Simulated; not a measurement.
**K2PtBr6 — quadrupolar parameters**

The cell is a COD entry, its atoms then relaxed with PBE in this cell.

```xyz
9
Lattice="0.0000 5.1750 5.1750 5.1750 0.0000 5.1750 5.1750 5.1750 0.0000" Properties=species:S:1:pos:R:3 pbc="T T T"
K     2.5875    2.5875    2.5875
K     7.7625    7.7625    7.7625
Pt    0.0000    0.0000    0.0000
Br    2.4938    5.1750    5.1750
Br    5.1750    2.4938    5.1750
Br    7.8562    5.1750    5.1750
Br    5.1750    7.8562    5.1750
Br    5.1750    5.1750    2.4938
Br    5.1750    5.1750    7.8562
```

Atoms are numbered from 1 in the order listed; like atoms form one site, named after its first atom.

The numbers come from a DFT calculation (PBE, plane waves and PAW, scalar-relativistic, 420 eV cutoff, Γ-centred 3×3×3 k-points, fixed occupations).

C_Q = eQV_zz/h, which is 24.18 MHz for Q = 1 b and V_zz = 10²¹ V/m²; η = (V_xx − V_yy)/V_zz. Directions are in the Cartesian axes of the cell vectors above, for the atom listed; none is given where the gradient is under 0.02 or η is above 0.95.

| site | first atom | first shell | V_zz (10²¹ V/m²) | η | direction of V_zz (x, y, z) |
| --- | --- | --- | --- | --- | --- |
| K | 1 | 12 Br at 3.66 Å | 0.00 | – | – |
| Pt | 3 | 6 Br at 2.49 Å | 0.00 | – | – |
| Br | 4 | 1 Pt at 2.49 Å | 56.3 | 0.00 | 1.00 0.00 0.00 |

An axis of threefold or higher order runs through Br, so V_zz lies along it and η is zero. K and Pt sit on a cubic site, where every gradient vanishes.

Without spin–orbit coupling the gradients at and beside Pt can be off by some per cent, at some sites by more.

Cost: the run behind this (9 atoms in its input) took 25 s of wall time on one thread of AMD EPYC 9R45 (Zen 5). The command was `dft run input.yaml --threads 1 --pin off --max-ram 2560MiB --backend cpu --events-out ev --progress --plain --runs-dir out`. The host was shared, so the time is rough. The program was a development build.
